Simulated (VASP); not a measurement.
# Pd (an interface model) in VASP: a series of runs

Runs on Pd (an interface model). Level: r2SCAN. Tasks: relaxation of cell and atoms, single point.

Program: VASP 6.6.1. These are calculated values, not measurements. Logs are shortened: lines on timing, memory, paths and dates and some standing lists are left out, and cuts for length are marked.

## Step 1: The structure

The cell holds a interface, 5 atoms: a = 2.766 Å, b = 2.766 Å, c = 11.291 Å, α = 90.00°, β = 90.00°, γ = 120.00°.

The cell was built by a generator and needn't be a form met in nature.

## Step 2: Relaxation of cell and atoms, r2SCAN

INCAR

```
SYSTEM = Pd
PREC = Accurate ; ENCUT = 520
EDIFF = 1E-7 ; ISMEAR = 1
SIGMA = 0.1 ; LREAL = .False.
LASPH = .True. ; NELM = 120
ALGO = Normal ; ISIF = 3
LWAVE = .False. ; LCHARG = .False.
METAGGA = R2SCAN ; LMIXTAU = .True.
IBRION = 2 ; NSW = 90
EDIFFG = -0.01 ; LATTICE_CONSTRAINTS = .FALSE. .FALSE. .TRUE.
KPAR = 2
```

KPOINTS

```
Automatic mesh
0
Gamma
  19 19 7
  0 0 0
```

POSCAR

```
Pd
1.0
    2.7656218900      0.0000000000      0.0000000000
   -1.3828110000      2.3950988700      0.0000000000
    0.0000000000      0.0000000000     11.2906049100
Pd
5
Direct
    0.0000000000      0.0000000000      0.0000000000
    0.3333330000      0.6666670000      0.1999999800
    0.6666670000      0.3333330000      0.3999999600
    0.0000000000      0.0000000000      0.5999999500
    0.3333330000      0.6666670000      0.7999999300
```

Potentials or basis: VASP PAW PBE potentials, release 64 (Pd).

Launch:

```sh
cat potpaw_PBE.64/Pd/POTCAR > POTCAR
mpirun -np 2 vasp_std > vasp.out
```

OUTCAR:

```text
SYSTEM = Pd
   PREC = Accurate
   ENCUT = 520
   EDIFF = 1E-7
   ISMEAR = 1
   LREAL = .False.
   LASPH = .True.
   NELM = 120
   ISIF = 3
   METAGGA = R2SCAN
   IBRION = 2
   NSW = 90
   EDIFFG = -0.01

 ion  position               nearest neighbor table
   1  0.000  0.000  0.000-   2 2.77   5 2.77   2 2.77   2 2.77   5 2.77   5 2.77
   2  0.333  0.667  0.200-   3 2.77   1 2.77   3 2.77   1 2.77   1 2.77   3 2.77
   3  0.667  0.333  0.400-   2 2.77   2 2.77   4 2.77   4 2.77   4 2.77   2 2.77
   4  0.000  0.000  0.600-   5 2.77   3 2.77   5 2.77   5 2.77   3 2.77   3 2.77
   5  0.333  0.667  0.800-   4 2.77   1 2.77   4 2.77   4 2.77   1 2.77   1 2.77

  LATTYP: Found a hexagonal cell.
 ALAT       =     2.7656218900
 C/A-ratio  =     4.0824832024

  Lattice vectors:

 A1 = (   2.7656218900,   0.0000000000,   0.0000000000)
 A2 = (  -1.3828110000,   2.3950988700,   0.0000000000)
 A3 = (   0.0000000000,   0.0000000000,  11.2906049100)

Analysis of symmetry for initial positions (statically):
=====================================================================
 Subroutine PRICEL returns:
 Original cell was already a primitive cell.

 Routine SETGRP: Setting up the symmetry group for a
 hexagonal supercell.

 Subroutine GETGRP returns: Found 12 space group operations
 (whereof  6 operations were pure point group operations)
 out of a pool of 24 trial point group operations.

The static configuration has the point symmetry C_3v.
 The point group associated with its full space group is D_3d.

Analysis of symmetry for dynamics (positions and initial velocities):
=====================================================================
 Subroutine PRICEL returns:
 Original cell was already a primitive cell.

 Routine SETGRP: Setting up the symmetry group for a
 hexagonal supercell.

 Subroutine GETGRP returns: Found 12 space group operations
 (whereof  6 operations were pure point group operations)
 out of a pool of 24 trial point group operations.

The dynamic configuration has the point symmetry C_3v.
 The point group associated with its full space group is D_3d.

 Subroutine INISYM returns: Found 12 space group operations
 (whereof  6 operations are pure point group operations),
 and found     1 'primitive' translations

----------------------------------------------------------------------------------------

                                     Primitive cell

  volume of cell :      74.7883

  direct lattice vectors                    reciprocal lattice vectors
     2.765621890  0.000000000  0.000000000     0.361582328  0.208759658  0.000000000
    -1.382811000  2.395098870  0.000000000     0.000000000  0.417519298  0.000000000
     0.000000000  0.000000000 11.290604910     0.000000000  0.000000000  0.088569214

  length of vectors
     2.765621890  2.765621966 11.290604910     0.417519310  0.417519298  0.088569214

  position of ions in fractional coordinates (direct lattice)
     0.000000000  0.000000000  0.000000000
     0.333333000  0.666667000  0.199999980
     0.666667000  0.333333000  0.399999960
     0.000000000  0.000000000  0.599999950
     0.333333000  0.666667000  0.799999930

  ion indices of the primitive-cell ions
   primitive index   ion index
                 1           1
                 2           2
                 3           3
                 4           4
                 5           5

----------------------------------------------------------------------------------------

 KPOINTS: Automatic mesh

Automatic generation of k-mesh.
 Grid dimensions read from file:
 generate k-points for:   19   19    7

 Generating k-lattice:

  Cartesian coordinates                     Fractional coordinates (reciprocal lattice)
     0.019030649  0.010987350  0.000000000     0.052631579  0.000000000  0.000000000
     0.000000000  0.021974700  0.000000000     0.000000000  0.052631579  0.000000000
     0.000000000  0.000000000  0.012652745     0.000000000  0.000000000  0.142857143

  Length of vectors
     0.021974701  0.021974700  0.012652745

  Shift w.r.t. Gamma in fractional coordinates (k-lattice)
     0.000000000  0.000000000  0.000000000

 Subroutine IBZKPT returns following result:
 ===========================================

 Found    250 irreducible k-points:

 Following reciprocal coordinates:
            Coordinates               Weight
  0.000000  0.000000  0.000000      1.000000
  0.052632  0.000000  0.000000      6.000000
  0.105263  0.000000  0.000000      6.000000
  0.157895  0.000000  0.000000      6.000000
  0.210526  0.000000  0.000000      6.000000
  0.263158  0.000000  0.000000      6.000000
[... 16 lines left out ...]
  0.263158  0.105263  0.000000     12.000000
  0.315789  0.105263  0.000000     12.000000
 [... further k-points ...]
   k-points           NKPTS =    250   k-points in BZ     NKDIM =    250   number of bands    NBANDS=     30
   number of dos      NEDOS =    301   number of ions     NIONS =      5
   total plane-waves  NPLWV =  48384
   dimension x,y,z NGX =    24 NGY =   24 NGZ =   84
   dimension x,y,z NGXF=    48 NGYF=   48 NGZF=  168
   ions per type =               5
   NGX,Y,Z   is equivalent  to a cutoff of  14.43, 14.43, 12.37 a.u.
   NGXF,Y,Z  is equivalent  to a cutoff of  28.85, 28.85, 24.74 a.u.
 SYSTEM =  Pd
   PREC   = accura    normal or accurate (medium, high low for compatibility)
   ISTART =      0    job   : 0-new  1-cont  2-samecut
   ICHARG =      2    charge: 1-file 2-atom 10-const
   ISPIN  =      1    spin polarized calculation?
   LNONCOLLINEAR =      F non collinear calculations
   LSORBIT =      F    spin-orbit coupling
   LASPH  =      T    aspherical Exc in radial PAW
   ENCUT  =  520.0 eV  38.22 Ry    6.18 a.u.   5.14  5.14 20.99*2*pi/ulx,y,z
   NELM   =    120;   NELMIN=  2; NELMDL= -5     # of ELM steps
   EDIFF  = 0.1E-06   stopping-criterion for ELM
   LREAL  =      F    real-space projection
   EDIFFG = -.1E-01   stopping-criterion for IOM
   NSW    =     90    number of steps for IOM
   IBRION =      2    ionic relax: 0-MD 1-quasi-New 2-CG
   NFREE  =      1    steps in history (QN), initial steepest desc. (CG)
   ISIF   =      3    stress and relaxation
   ISYM   =      2    0-nonsym 1-usesym 2-fastsym
   POTIM  = 0.5000    time-step for ionic-motion
   TEBEG  =    0.0;   TEEND  =   0.0 temperature during run
   PSTRESS=    0.0 pullay stress
   NELECT =      50.0000    total number of electrons
   NUPDOWN=      -1.0000    fix difference up-down
   EMIN   =  10.00;   EMAX   =-10.00  energy-range for DOS
   EFERMI =   0.00;   METHOD = LEGACY
   ISMEAR =     1;   SIGMA  =   0.10  broadening in eV -4-tet -1-fermi 0-gaus
   EFERMI_NEDOS =   21; number of points for ismear=-14 and -15
   IALGO  =     38    algorithm
   IMIX   =      4    mixing-type and parameters
     AMIX     =   0.40;   BMIX     =  1.00
     AMIX_MAG =   1.60;   BMIX_MAG =  1.00
  volume/ion in A,a.u.               =      14.96       100.94
  Fermi-wavevector in a.u.,A,eV,Ry     =   1.431486  2.705116 27.880396  2.049151
  Thomas-Fermi vector in A             =   2.551217
   LORBIT       =      0    0 simple, 1 ext, 2 COOP (PROOUT), +10 PAW based schemes
   METAGGA = R2SCAN    functional components
   LHFCALC =     F    Hartree Fock is set to
   AEXX    =    0.0000 exact exchange contribution
   IVDW    =     0    specifies the selected vdW correction
   LEPSILON=     F    determine dielectric tensor
   LRPA    =     F    only Hartree local field effects (RPA)
 conjugate gradient relaxation of ions
 non-spin polarized calculation
 Methfessel and Paxton  Order N= 1 SIGMA  =   0.10
  energy-cutoff  :      520.00
  volume of cell :       74.79
 maximum number of plane-waves:      2031
 NGX is ok and might be reduce to    24
   NGX = 11   NGY = 11   NGZ = 41

--------------------------------------- Ionic step        1  -------------------------------------------

 number of electron      50.0000004 magnetization

 Free energy of the ion-electron system (eV)
  ---------------------------------------------------
  ext. energy  EPLUGINS =         0.00000000
  ---------------------------------------------------
  free energy    TOTEN  =      -114.65825410 eV

  energy without entropy =     -114.65855011  energy(sigma->0) =     -114.65835277

------------------------ aborting loop because EDIFF is reached ----------------------------------------

  FORCE on cell =-STRESS in cart. coord.  units (eV):
  Direction    XX          YY          ZZ          XY          YZ          ZX
  --------------------------------------------------------------------------------------
  -------------------------------------------------------------------------------------
  Total       -0.0170701     -0.0170701      0.6410181      0.0000000      0.0000000     -0.0000000
  in kB       -0.3656907     -0.3656907     13.7324307      0.0000000      0.0000000     -0.0000000
  external PRESSURE =       4.3336831 kB  Pullay stress =       0.0000000 kB

 VOLUME and BASIS-vectors are now :
 -----------------------------------------------------------------------------
  energy-cutoff  :      520.00
  volume of cell :       74.79
      direct lattice vectors                 reciprocal lattice vectors
     2.765621890  0.000000000  0.000000000     0.361582328  0.208759658  0.000000000
    -1.382811000  2.395098870  0.000000000     0.000000000  0.417519298  0.000000000
     0.000000000  0.000000000 11.290604910     0.000000000  0.000000000  0.088569214
[... 118 lines left out ...]
 POSITION                                       TOTAL-FORCE (eV/Angst)
 -----------------------------------------------------------------------------------
      1.38281      2.39510      0.00578        -0.000000      0.000000      0.022492
     -0.00000      1.59673      2.27940         0.000000      0.000000      0.038184
      1.38281      0.79837      4.54211         0.000000      0.000000      0.000000
     -0.00000      0.00000      6.80482        -0.000000     -0.000000     -0.038184
     -0.00000      1.59673      9.07844         0.000000      0.000000     -0.022492
 -----------------------------------------------------------------------------------
    total drift:                                0.000298     -0.000172      0.000078

  FREE ENERGIE OF THE ION-ELECTRON SYSTEM (eV)
  ---------------------------------------------------
  free  energy   TOTEN  =      -114.6614499321 eV

  energy  without entropy=     -114.6612386054  energy(sigma->0) =     -114.66137949

--------------------------------------- Ionic step        5  -------------------------------------------

 number of electron      50.0000003 magnetization

 Free energy of the ion-electron system (eV)
  ---------------------------------------------------
  ext. energy  EPLUGINS =         0.00000000
  ---------------------------------------------------
  free energy    TOTEN  =      -114.66175457 eV

  energy without entropy =     -114.66177465  energy(sigma->0) =     -114.66176126

 E-fermi :   9.3079     XC(G=0): -13.9905

 val. band max:        9.3072932722   @ k =   0.0000   0.4737   0.4286
 cond. band min:       9.3079388890   @ k =   0.3158   0.0526   0.2857
 fundamental gap:      0.0006456168
 Fermi energy:         9.3079001396

 k-point     1 :       0.0000    0.0000    0.0000
  band No.  band energies     occupation
      1       2.2578      2.00000
      2       3.5141      2.00000
      3       3.5170      2.00000
      4       4.0694      2.00000
      5       4.1137      2.00000
      6       6.2535      2.00000
[... 781 lines left out ...]
     29      14.6273      0.00000
     30      15.1643      0.00000

 [... further k-points ...]

------------------------ aborting loop because EDIFF is reached ----------------------------------------

  FORCE on cell =-STRESS in cart. coord.  units (eV):
  Direction    XX          YY          ZZ          XY          YZ          ZX
  --------------------------------------------------------------------------------------
  -------------------------------------------------------------------------------------
  Total       -0.3217137     -0.3217137      0.0284407      0.0000000      0.0000000      0.0000000
  in kB       -6.8593031     -6.8593035      0.6063888      0.0000002      0.0000000      0.0000000
  external PRESSURE =      -4.3707393 kB  Pullay stress =       0.0000000 kB

 VOLUME and BASIS-vectors are now :
 -----------------------------------------------------------------------------
  energy-cutoff  :      520.00
  volume of cell :       75.15
      direct lattice vectors                 reciprocal lattice vectors
     2.765621890  0.000000000  0.000000000     0.361582328  0.208759658  0.000000000
    -1.382811000  2.395098870  0.000000000     0.000000000  0.417519298  0.000000000
     0.000000000  0.000000000 11.344462519     0.000000000  0.000000000  0.088148733

 POSITION                                       TOTAL-FORCE (eV/Angst)
 -----------------------------------------------------------------------------------
      0.00000      0.00000      0.01006        -0.000000     -0.000000     -0.005505
     -0.00000      1.59673      2.28399        -0.000000     -0.000000     -0.007023
      1.38281      0.79837      4.53778         0.000000     -0.000000     -0.000000
     -0.00000      0.00000      6.79158         0.000000     -0.000000      0.007023
     -0.00000      1.59673      9.06551         0.000000      0.000000      0.005505
 -----------------------------------------------------------------------------------
    total drift:                                0.000298     -0.000172      0.000059

  FREE ENERGIE OF THE ION-ELECTRON SYSTEM (eV)
  ---------------------------------------------------
  free  energy   TOTEN  =      -114.6617545682 eV

  energy  without entropy=     -114.6617746459  energy(sigma->0) =     -114.66176126

 reached required accuracy - stopping structural energy minimisation
```

It took 44 min on 2 MPI ranks of Intel Xeon Platinum 8488C (Sapphire Rapids), shared host; peak memory 0.52 GiB.

Results:

- Free energy: -114.6618 eV
- Relaxed volume: 15.03 Å³/atom
- Relaxed cell: a = 2.766 Å, b = 2.766 Å, c = 11.344 Å, α = 90.00°, β = 90.00°, γ = 120.00°
- Space group after relaxing (to 0.05 Å): P-3m1 (No. 164)
- Energy gained by relaxing: 0.7 meV/atom
- Ionic steps: 5
- Pressure after relaxing: -0.4 GPa
- Largest force after relaxing: 0.007 eV/Å

Forces on the atoms (eV/Å):
```
Pd   0.000  0.000 -0.006
Pd   0.000  0.000 -0.007
Pd   0.000  0.000  0.000
Pd   0.000  0.000  0.007
Pd   0.000  0.000  0.006
```

Step by step:
| step | energy change (eV) | largest force (eV/Å) | pressure (GPa) | volume (Å³) |
| --- | --- | --- | --- | --- |
| 1 | 0.0000 | 0.0964 | 0.43 | 74.79 |
| 2 | -0.0026 | 0.0622 | -0.70 | 75.25 |
| 3 | -0.0026 | 0.0619 | -0.72 | 75.26 |
| 4 | -0.0032 | 0.0382 | -0.62 | 75.22 |
| 5 | -0.0035 | 0.0070 | -0.44 | 75.15 |

Final structure:
```
Pd
1.0
     2.76562    0.00000    0.00000
    -1.38281    2.39510    0.00000
     0.00000    0.00000   11.34446
Pd
5
Direct
  0.00000 0.00000 0.00089
  0.33333 0.66667 0.20133
  0.66667 0.33333 0.40000
  0.00000 0.00000 0.59867
  0.33333 0.66667 0.79911
```

Levels at points of the mesh, in eV from the Fermi level:
```tsv
k point	band 22	band 23	band 24	band 25	band 26	band 27	band 28	band 29
(0.00, 0.00, 0.00)	-1.19	-1.11	-1.11	-0.38	-0.38	-0.21	-0.21	-0.16
```

Caveat: the bands computed are all filled at some k points, so no gap is given; the PAW data sets were made with another functional, which shifts forces and pressure a little.

## Step 3: Single point, r2SCAN

This run uses another cell than the first one, of 15.03 Å³/atom, 1.005 times its volume.

INCAR

```
SYSTEM = Pd
PREC = Accurate ; ENCUT = 520
EDIFF = 1E-7 ; ISMEAR = 1
SIGMA = 0.1 ; LREAL = .False.
LASPH = .True. ; NELM = 100
ALGO = Normal ; ISIF = 2
LWAVE = .False. ; LCHARG = .False.
METAGGA = R2SCAN ; LMIXTAU = .True.
NBANDS = 33 ; KPAR = 2
```

KPOINTS is that of step 2.

POSCAR

```
Pd                                      
1.0
    2.7656218900      0.0000000000      0.0000000000
   -1.3828110000      2.3950988700      0.0000000000
    0.0000000000      0.0000000000     11.3444625191
  Pd            
     5
Direct
     0.0000000000000000    0.0000000000000000    0.0008867507098655
     0.3333330000000032    0.6666669999999968    0.2013305658114367
     0.6666669999999968    0.3333330000000032    0.3999999600000024
     0.0000000000000000    0.0000000000000000    0.5986693641885618
     0.3333330000000032    0.6666669999999968    0.7991131792901329
```

Potentials or basis: VASP PAW PBE potentials, release 64 (Pd).

Launch:

```sh
cat potpaw_PBE.64/Pd/POTCAR > POTCAR
mpirun -np 2 vasp_std > vasp.out
```

Run time: 18 min. Hardware: 2 MPI ranks of Intel Xeon Platinum 8488C (Sapphire Rapids), shared host; peak memory 0.54 GiB.

Results (log left out):

- Free energy: -114.6619 eV
- Pressure: -0.4 GPa
- Largest force: 0.007 eV/Å
- Band gap on the k mesh: none (metal or under the smearing width)

Forces in eV/Å, atoms in the order of the input:
```
Pd   0.000  0.000 -0.006
Pd   0.000  0.000 -0.007
Pd   0.000  0.000  0.000
Pd   0.000  0.000  0.007
Pd   0.000  0.000  0.006
```

Stress tensor (GPa, compression positive):
```
-0.69  0.00  0.00
 0.00 -0.69  0.00
 0.00  0.00  0.06
```

Levels at points of the mesh, in eV from the Fermi level:
```csv
k point,band 23,band 24,band 25,band 26,band 27,band 28
"(0.00, 0.00, 0.00)",-1.11,-1.11,-0.38,-0.38,-0.21,-0.21
```

Caveat: the PAW data sets were made with another functional, which shifts forces and pressure a little.
